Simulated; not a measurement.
Suppose Zr₂PbO takes space group P6/mmm (No. 191), with Zr on 2e; Pb on 1a; O on 1b.

Theory: DFT PBE, scalar-relativistic, plane waves, PAW. Cutoff 420 eV, Γ-centred mesh, Gaussian smearing, no spin polarisation.

Formation energies are uncorrected and refer to the elements' standard structures at the same level (O₂ as a molecule).

Question: Which cell and coordinates does it relax to?

Answer:

Space group P6/mmm (No. 191). a = 3.292 Å, b = 3.292 Å, c = 10.145 Å, α = 90.00°, β = 90.00°, γ = 120.00°
| atom | site | symmetry | x | y | z |
| --- | --- | --- | --- | --- | --- |
| Zr | 2e | 6mm | 0.0000 | 0.0000 | 0.3090 |
| Pb | 1a | 6/mmm | 0.0000 | 0.0000 | 0.0000 |
| O | 1b | 6/mmm | 0.0000 | 0.0000 | 0.5000 |

Zr is surrounded by 1 O at 1.94 Å, 1 Pb at 3.14 Å and 6 Zr at 3.29 Å; Pb is surrounded by 2 Zr at 3.14 Å and 6 Pb at 3.29 Å; around O lie 2 Zr at 1.94 Å. Another local minimum with the same sites may exist.

Question: Where does its energy lie, and is it a metal?

Answer: The formation energy is −0.73 eV/atom and the gap on the 18×18×6 mesh of the 4-atom cell is 0 eV (a metal).

The last run used Gaussian smearing of 0.10 eV. Spin–orbit coupling, which can matter for Pb, is left out. Symmetry constrained the relaxation, so the result can be a saddle point. Another cell of Zr2PbO relaxed alike, in P4/nmm, lies 0.53 eV/atom lower, so this cell isn't the stable form at this level.

Wall-clock times, where recorded: PBE single point (2 runs, 4 atoms), 9.5 to 23 s each; PBE cell relaxation (3 runs, 4 to 8 atoms), 2.4 to 13 min each. They ran on one thread of AMD EPYC (Zen 3). Launch command: `dft run input.yaml --threads 1 --pin off --max-ram 2560MiB --backend cpu --events-out ev --progress --plain --runs-dir out`. This isn't a like-for-like benchmark. The hosts were shared, and the program was a development build.
